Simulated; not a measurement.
## Structure search for BaB3

Theory: DFT PBE, scalar-relativistic, plane waves, PAW. All cells share a 420 eV cutoff and Γ-centred k meshes spaced at most about 0.3 Å⁻¹ (about 0.25 or finer for metals, 2π included). No spin polarisation.

Formation energies are uncorrected and refer to the elements' standard structures at the same level.

All energies are static (0 K, no zero-point motion). Larger cells and other orderings weren't all tried, so the list isn't exhaustive.

Invented guesses were relaxed alike, and ends that match in structure were merged. ΔE counts from the first row. Coordination counts B atoms around Ba (those within 1.25 times the shortest such distance or 1.15 times the sum of covalent radii; a plus sign parts nearer from farther groups). The ends were matched against large subsets of the Crystallography Open Database and the Materials Project, so a missing match doesn't prove that a structure is unreported.

```
#               reached from           type and space group  atoms  Å³/atom  coordination  ΔE (meV/atom)  gap on mesh (eV)  in databases
1   BiF3 (D0_3) type (Fm-3m)   BiF3 (D0_3), Fm-3m (No. 225)      4     15.5        Ba 8+6              0              0.00      no match
2  Cu3Au (L1_2) type (Pm-3m)  Cu3Au (L1_2), Pm-3m (No. 221)      4     17.0         Ba 12            275              0.00      no match
3          ReO3 type (Pm-3m)          ReO3, Pm-3m (No. 221)      4     42.4          Ba 6           1507              0.00      no match
```

The lowest: Space group Fm-3m (No. 225), cubic, a = 6.278 Å. Around Ba lie 8 B at 2.72 Å and 6 B at 3.14 Å; around B on a site of symmetry m-3m lie 8 B at 2.72 Å and 6 Ba at 3.14 Å; B on a site of symmetry -43m is surrounded by 4 B at 2.72 Å, 4 Ba at 2.72 Å and 6 B at 3.14 Å. Its energy over the elements is +2.02 eV/atom. The separate elements lie lower, so it is unstable against them. An observed structure of this formula, if there is one, may be missing.

```
Ba B
1.0
     0.00000    3.13912    3.13912
     3.13912    0.00000    3.13912
     3.13912    3.13912    0.00000
Ba B
1 3
Direct
  0.00000 0.00000 0.00000
  0.50000 0.50000 0.50000
  0.25000 0.25000 0.25000
  0.75000 0.75000 0.75000
```

The second: Space group Pm-3m (No. 221), cubic, a = 4.083 Å. Around Ba lie 12 B at 2.89 Å; B is surrounded by 4 Ba at 2.89 Å and 8 B at 2.89 Å. Counting B atoms around Ba, the first has Ba 8+6 and the second has Ba 12. Cells relaxed within their symmetry can be saddle points.

```cif
data_structure
_symmetry_space_group_name_H-M 'P 1'
_symmetry_Int_Tables_number 1
_cell_length_a 4.0832
_cell_length_b 4.0832
_cell_length_c 4.0832
_cell_angle_alpha 90.000
_cell_angle_beta 90.000
_cell_angle_gamma 90.000
_cell_volume 68.08
loop_
_atom_site_label
_atom_site_type_symbol
_atom_site_fract_x
_atom_site_fract_y
_atom_site_fract_z
_atom_site_occupancy
Ba1 Ba 0.00000 0.00000 0.00000 1
B1 B 0.00000 0.50000 0.50000 1
B2 B 0.50000 0.00000 0.50000 1
B3 B 0.50000 0.50000 0.00000 1
```

Some structure types and database cells were kept out of the candidates from the start, so a known form may be missing.
